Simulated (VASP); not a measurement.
**GePd under changes of volume**

One of the cells (16.272 Å³/atom); the others are scaled copies at fixed shape and fractional positions:

```
Ge Pd
1.0
     3.19268    0.00000    0.00000
     0.00000    3.19268    0.00000
     0.00000    0.00000    3.19268
Ge Pd
1 1
Cartesian
  0.0000 0.0000 0.0000
  1.5963 1.5963 1.5963
```

The cell was built by a generator and needn't be a form met in nature.

| Quantity | Value |
| --- | --- |
| Program | VASP 6.6.1 |
| Functional | PBE |
| Potentials or basis | VASP PAW PBE potentials, release 64 (Ge_d, Pd) |
| Cutoff | 520 eV |
| k mesh | 8 × 8 × 8 |
| Occupations | fermi-dirac, width 0.05 eV |
| Spin | no spin polarisation |

```tsv
volume (Å³/atom)	energy over the lowest point (meV/atom)	pressure (GPa)
14.996	?	?
15.315	11.52	6.1
15.634	2.19	3.1
16.272	0.00	-2.0
16.591	6.02	-4.1
16.910	16.05	-6.0
```

Task: What does the run at 14.996 Å³/atom give?

Result: Energy over the lowest point 27.28 meV/atom; pressure 9.5 GPa.

Worked out: A Birch-Murnaghan fit of order 3 (a polynomial in V^(-2/3)) to the other rows has its minimum at 16.02 Å³/atom with B0 = V·E''(V) = 125 GPa and B' = 4.7. It gives 27.26 meV/atom at 14.996 Å³/atom, against the run's 27.28, and -dE/dV = 9.6 GPa, against 9.5.

Energies are extrapolated to zero smearing.

Time and hardware: 6 timed runs behind this (PBE equation of state; inputs of 2 atoms) took 16 to 24 s of wall time each (median 20 s), on one MPI rank of Intel Xeon Platinum 8175M (Skylake/Cascade Lake). Launch command: `mpirun -np 1 vasp_std > vasp.out`. The hosts were shared with other jobs.
